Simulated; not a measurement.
# Charge transition levels of F started on a P site in chalcopyrite CdSiP2

Supercell of 64 atoms (a = 11.289 Å, b = 11.289 Å, c = 10.501 Å, α = 90.00°, β = 90.00°, γ = 90.00°), the single k point (¼, ¼, ¼) without its symmetry partners, the program with PAW and plane waves, without spin–orbit coupling. Each charge state was relaxed with PBEsol; other functionals are single points on PBEsol atoms; where several starts ran, each row takes the lowest. The valence top and gap of the host come from its small cell on a dense mesh, with the band extrema sought between the mesh points, lined up by the mean potential. Energies hold the monopole and alignment terms (assumed dielectric constant 10) and put the Fermi level at the host's valence top.

PBEsol (host gap 1.24 eV):

```csv
charge,energy less that of q = +2 (eV),moment (μB),nearest atoms to the placed atom or the middle of the vacant sites (Å)
+2,0.000,0 (no spin),"Si 1.65, P 3.10, Cd 3.15, P 3.15"
+1,0.307,1.0,"Si 1.64, Si 2.99, Cd 3.05, P 3.09"
0,0.622,0 (no spin),"Si 1.64, Cd 2.70, Si 2.89, Cd 2.97"
```

Q: Where do the PBEsol transition levels lie? A level (q/q′) is [E(q′) − E(q)]/(q − q′).

A: Among the charges computed, from the valence top: (+2/+1) at 0.31 eV; (+1/0) at 0.32 eV.

Q: With a host gap of 2.00 eV, estimate where HSE06 puts the levels of the charges +2, +1, 0.

A: Among the charges computed, from the valence top: (+2/+1) at 0.65 eV; (+1/0) at 0.81 eV.

HSE06 (host gap 2.00 eV):

| charge | energy less that of q = +2 (eV) | moment (μB) | nearest atoms to the placed atom or the middle of the vacant sites (Å) |
| --- | --- | --- | --- |
| +2 | 0.000 | 0 (no spin) | Si 1.65, P 3.10, Cd 3.15, P 3.15 |
| +1 | 0.651 | 1.0 | Si 1.64, Si 2.99, Cd 3.05, P 3.09 |
| 0 | 1.459 | 0 (no spin) | Si 1.64, Cd 2.70, Si 2.89, Cd 2.97 |

r²SCAN (host gap 1.59 eV):

```
charge  energy less that of q = +2 (eV)  moment (μB)  nearest atoms to the placed atom or the middle of the vacant sites (Å)
    +2                            0.000  0 (no spin)                                        Si 1.65, P 3.10, Cd 3.15, P 3.15
    +1                            0.347          1.0                                       Si 1.64, Si 2.99, Cd 3.05, P 3.09
     0                            0.852  0 (no spin)                                      Si 1.64, Cd 2.70, Si 2.89, Cd 2.97
```

Q: Where do the r²SCAN transition levels lie? A level (q/q′) is [E(q′) − E(q)]/(q − q′).

A: Among the charges computed, from the valence top: (+2/+1) at 0.35 eV; (+1/0) at 0.50 eV.

Q: By HSE06 the formation energies against the elements at the valence top are -3.10 eV (q = +2), -2.45 eV (q = +1), -1.64 eV (q = 0). Which of these states is stable with the Fermi level 0.50 eV above the valence top?

A: E(q) + q·E_F gives -2.10 eV (q = +2), -1.95 eV (q = +1), -1.64 eV (q = 0), so q = +2 (charges beyond the list could lie lower).

Each state relaxed from few starts and may have missed a lower structure; the structure can change with the charge, also beyond the atoms listed.

The alignment term reaches 0.43 eV here, and the levels are uncertain by a good part of that.

Two levels within 0.05 eV of each other coincide within the errors.

Fluorine does not act here as a simple substitute for phosphorus. In all three charge states it keeps one short bond to silicon, of ordinary Si–F length, while the next cations stay too far away for normal bonds to it. The defect therefore resembles a terminal Si–F group beside a partly open phosphorus vacancy. Fluoride needs two electrons fewer than phosphide, which makes the centre a double donor. The surplus electrons probably occupy cation dangling-bond states facing the void rather than the conduction band, which would explain why both levels lie in the lower half of the gap with every functional. Such a donor can compensate holes but is a poor source of free electrons. The approach of Cd in the neutral state suggests cation–cation bonding across the void, a relaxation that would offset the repulsion of the second electron and leave +1 at most a narrow range of stability. The negative formation energies against the elements do not establish easy incorporation, because competing fluorides such as SiF4 bind fluorine far more strongly than F2 does.

Wall time of the runs, where recorded: PBEsol single point (6 runs, 2 to 64 atoms), 1.7 to 41 s each on 7 to 8 threads, plus one NVIDIA GB300 GPU for 5 of the runs; r2SCAN single point (9 runs, 2 to 64 atoms), 1.9 to 91 s each on 2 to 8 threads, plus one NVIDIA GB200 or GB300 GPU for 7 of the runs; PBEsol relaxation (3 runs, 64 atoms), 8.8 to 12 s each on one NVIDIA GB200 GPU, with 8 threads; HSE06 single point (9 runs, 2 to 64 atoms), 4.6 s to 17 min each on 2 to 8 threads, plus one NVIDIA GB200 or GB300 GPU for 7 of the runs. They ran on 2 to 8 threads of Arm Neoverse V2 (where recorded), plus one NVIDIA GB200 or GB300 GPU for 22 of the runs. Launch command of the longest: `dft run in.yaml --threads 8 --pin off --max-ram 118750MiB --runs-dir r --events-out ev --progress --plain --backend cuda --devices 0,`. Each time covers all that its run computed. Some machines were shared with other jobs. The program was a development build.
